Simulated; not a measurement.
# Si₃N₄ — N-14 nuclear quadrupole resonance

Cell: a COD entry, ions relaxed with PBE at fixed cell.

Space group P31c (No. 159); a = 7.7650, c = 5.6275 Å, γ = 120.00°.

| site | Wyckoff | site symmetry | x | y | z |
| --- | --- | --- | --- | --- | --- |
| Si1 | 6c | 1 | 0.5119 | 0.0824 | 0.1925 |
| Si7 | 6c | 1 | 0.1676 | 0.2536 | 0.9858 |
| N13 | 2a | 3.. | 0.0000 | 0.0000 | 0.9867 |
| N15 | 2b | 3.. | 0.3333 | 0.6667 | 0.6341 |
| N17 | 6c | 1 | 0.3442 | 0.9543 | 0.9655 |
| N23 | 6c | 1 | 0.3187 | 0.3160 | 0.2326 |

One atom of each set is listed.

The numbers come from a DFT calculation (PBE, plane waves and PAW (field gradients read without the response of the frozen cores, which leaves them typically 4 to 6 % off), scalar-relativistic, 420 eV cutoff, Γ-centred 4×4×5 k-points, Fermi–Dirac smearing 0.02 eV).

N-14: I = 1, Q = 20.44 mb (year-2017 value). Static lattice, zero field.

Question: Predict the zero-field N-14 lines of each site.

Answer: For I = 1 the lines are ν± = (3/4)|C_Q|(1 ± η/3) and ν₀ = |C_Q|η/2.

```json
{"site": "N13", "atoms": "2", "V_zz (10²¹ V/m²)": "-5.74", "C_Q (MHz)": "-2.84", "η": "0.00", "line frequencies (MHz)": "2.13"}
{"site": "N15", "atoms": "2", "V_zz (10²¹ V/m²)": "-3.97", "C_Q (MHz)": "-1.96", "η": "0.00", "line frequencies (MHz)": "1.47"}
{"site": "N17", "atoms": "6", "V_zz (10²¹ V/m²)": "-4.76", "C_Q (MHz)": "-2.35", "η": "0.12", "line frequencies (MHz)": "0.143, 1.69, 1.84"}
{"site": "N23", "atoms": "6", "V_zz (10²¹ V/m²)": "-4.59", "C_Q (MHz)": "-2.27", "η": "0.11", "line frequencies (MHz)": "0.127, 1.64, 1.77"}
```

An axis of threefold or higher order runs through N13 and N15, so V_zz lies along it and η is zero. At N17 and N23 V_zz stands upright on the plane through its three neighbours (within 4°) in each case.

The database positions were far from equilibrium, so the relaxed structure may not be the compound's real one.

The run took 26 s of wall time (26 s of CPU time) and 0.71 GiB at its peak, on 1 thread of Intel Xeon 6975P-C (Granite Rapids) (x86_64; 48 cores open to the job, memory cap 3.0 GiB, no GPU), a shared host with a load of 0.3 a core.
